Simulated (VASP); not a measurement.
The system is Mg2ZnO3.

```xyz
12
Lattice="4.9369 -2.9009 0.0518 4.8655 2.7774 -0.0176 0.0181 -0.0635 5.3305" Properties=species:S:1:pos:R:3 pbc="T T T"
Mg    6.5621   -1.1289    2.6601
Mg    6.5744    0.7527    5.3260
Mg    3.3081    0.9110    0.0610
Mg    3.2886   -1.0666    2.6228
Zn    4.8219    1.7607    2.6470
Zn    4.9389   -2.0187    5.3468
O     6.5657    0.9084    2.0213
O     3.2780    0.8554    2.0619
O     4.9512   -1.9858    1.9555
O     6.6612   -1.1552    4.7029
O     3.2517   -1.0174    4.7363
O     4.9096    1.8675    4.6511
```

The cell was built by a generator and needn't be a form met in nature.

| Item | Value |
| --- | --- |
| Program | VASP 6.6.1 |
| Task | relaxation of cell and atoms |
| Functional | PBE |
| Potentials or basis | VASP PAW PBE potentials, release 64 (Mg, Zn, O) |
| Cutoff | 520 eV |
| k mesh | 4 × 4 × 4 |
| Occupations | gaussian, width 0.05 eV |
| Spin | no spin polarisation |

At the start: pressure 0.2 GPa; volume 12.36 Å³/atom.

Problem. How do energy, volume and symmetry change on relaxing?

Solution. Over 13 steps the energy falls by 45.6 meV/atom and the volume is 12.24 Å³/atom (-0.9 %); space group Cmc2_1 (No. 36, to 0.05 Å).

Step by step:
```csv
step,energy change (eV),largest force (eV/Å),pressure (GPa),volume (Å³)
1,0.0000,1.7203,0.23,148.30
2,-0.4388,0.5594,-1.24,148.64
3,-0.4404,0.5612,-1.30,148.66
4,-0.5144,0.2789,0.29,146.53
5,-0.5181,0.2912,0.82,145.90
6,-0.5381,0.1357,0.04,146.88
7,-0.5392,0.1702,-0.34,147.20
8,-0.5441,0.0827,-0.05,146.83
9,-0.5443,0.1025,0.18,146.68
10,-0.5444,0.0969,-0.01,146.72
11,-0.5461,0.0447,0.23,146.59
12,-0.5463,0.0378,0.20,146.54
13,-0.5469,0.0273,-0.18,146.91
```

Final structure:
```
CELL_PARAMETERS angstrom
4.94157 -2.85278 -0.00078
4.93877 2.84908 -0.00053
-0.00042 0.00131 5.21554
ATOMIC_POSITIONS crystal
Mg 0.83736 0.49733 0.49495
Mg 0.50167 0.83480 0.99508
Mg 0.16892 0.50202 0.99469
Mg 0.50430 0.16485 0.49504
Zn 0.17120 0.83086 0.49285
Zn 0.83473 0.16905 0.99273
O 0.50756 0.83125 0.37818
O 0.17045 0.49442 0.37769
O 0.83442 0.16738 0.38076
O 0.83558 0.50502 0.87798
O 0.49879 0.16798 0.87799
O 0.17191 0.83177 0.88063
```

Cost: the PBE cell relaxation behind this (12 atoms in its input) needed 13 min of wall time on 2 MPI ranks of Intel Xeon Platinum 8375C (Ice Lake). Command: `mpirun -np 2 vasp_std > vasp.out`. The host was shared with other jobs, which can slow a run.
